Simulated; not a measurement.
A crystal relaxed with r2SCAN in a PAW code has space group Pmn2_1 (No. 31) and a = 3.550 Å, b = 7.110 Å, c = 5.010 Å.

```json
{"atom": "As", "site": "2a", "x": "0.0000", "y": "0.3833", "z": "0.9958"}
{"atom": "B", "site": "2a", "x": "0.5000", "y": "0.3897", "z": "0.2312"}
{"atom": "Xx", "site": "2a", "x": "0.0000", "y": "0.8678", "z": "0.0024"}
{"atom": "B", "site": "2a", "x": "0.5000", "y": "0.8597", "z": "0.2706"}
```

With r2SCAN the valence top lies at Γ and the conduction bottom at Γ–Z (0.36 of the way from Γ), 0.85 eV higher; the smallest vertical gap, at Γ, is 0.92 eV. With HSE06 the valence top lies at Γ and the conduction bottom at Γ–Z (0.36 of the way from Γ), 1.30 eV higher; the smallest vertical gap, at Γ, is 1.37 eV. PBE gives an indirect gap of 0.72 eV, from Γ to Γ–Z (0.33 of the way from Γ); the least direct gap is 0.80 eV at Γ. Meshes: r2SCAN 8×4×6, HSE06 4×2×4, PBE 8×4×6. r2SCAN's ε∞ is 10.2, 10.3 and 10.2 along x, y and z.

Q: Which element is Xx?
A. Nb
B. Bi
C. N
D. Sb

A: D. Xx is Sb: an ordered 8-atom cell of B2SbAs on the zincblende lattice (Pmn2_1). As has 4 B at 2.06–2.13 Å; B has 3 As at 2.09–2.13 Å and 1 Sb at 2.28 Å; Sb has 4 B at 2.23–2.28 Å; B has 1 As at 2.06 Å and 3 Sb at 2.23–2.26 Å.

The calculation is spin-unpolarised, and the structure need not be a phase that has been made.

Spin-orbit coupling is left out, which matters wherever the heavy atoms make up the band edges.

Where an edge lies off the special points, it is a point of the mesh or the k point where a search put PBE's edge or least direct gap, reused for the other functionals, whose own edges may lie a little apart; PBE's own value is read along its path and can be a few hundredths of an eV high.

The meshes of the hybrids are coarse, so their gaps aren't converged to the digits shown.

Run times: 7 timed runs behind this (inputs of 8 atoms) took 7.5 s to 2.5 min of wall time each (median 32 s), on 4 threads of Intel Xeon 6975P-C (Granite Rapids). Of these: PBE band structure, 7.5 s; r2SCAN single point, 10 s; PBE relaxation, 23 s; r2SCAN relaxation, 32 s; HSE06 single point, 49 s. Launch command: `dft run input.yaml --threads 4 --pin off --max-ram 6451MiB --backend cpu --events-out ev --progress --plain --runs-dir out`. Each time covers all that its run computed. The hosts were shared, and the program was a development build.
